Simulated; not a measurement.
Free-standing sheet of LaSeI, relaxed with PBE+D3(BJ):

```xyz
3
Lattice="4.5079 0.0000 0.0000 -2.2540 3.9040 0.0000 0.0000 0.0000 32.0000" Properties=species:S:1:pos:R:3 pbc="T T F"
La    0.0000    0.0000   16.2742
Se    0.0000    2.6027   17.5347
I     2.2540    1.3013   14.1912
```

All runs: unnamed code, plane waves and PAW. First level: PBE+D3(BJ), scalar-relativistic. Plane waves to 420 eV, a k mesh through Γ of 6×6×1 on the computed 3-atom cell and Gaussian smearing (0.02 eV); no spin polarisation. The sheet is isolated along c (Coulomb cut-off).

| Item | Value |
| --- | --- |
| Band gap on the sampled k points | 3.09 eV |
| Least direct gap | 3.12 eV |
| Ionisation potential from the Kohn-Sham band edge | 6.86 eV (top face), 6.35 eV (bottom face) |
| Electron affinity from the Kohn-Sham band edge | 3.77 eV (top face), 3.26 eV (bottom face) |

Q: What does PBE+D3(BJ) with spin-orbit coupling give at the same atoms (6×6×1 mesh, 420 eV)?

A: Band gap on the sampled k points 2.96 eV; least direct gap 3.05 eV; ionisation potential from the Kohn-Sham band edge 6.72 eV (top face), 6.19 eV (bottom face); electron affinity from the Kohn-Sham band edge 3.77 eV (top face), 3.23 eV (bottom face).

Empty f levels come out too low without a Hubbard U and can form the conduction band's edge or flat bands above it. The sheet is a generated trial structure of the 1T type, which may not exist.

Spin-orbit coupling narrows the gap by 0.14 eV: against the vacuum the valence top moves by +0.14 eV and the conduction bottom by 0.00 eV.

Wall time of the runs with 3 atoms in the input: PBE+D3(BJ) single point, 38 s; PBE+D3(BJ) single point with spin-orbit coupling, 2.2 min. They ran on 2 threads of Arm Neoverse V2. Launch command: `dft run input.yaml --threads 2 --pin off --max-ram 5632MiB --backend cpu --events-out ev --progress --plain --runs-dir out`. This isn't a like-for-like benchmark. The hosts were shared, and the program was a development build.
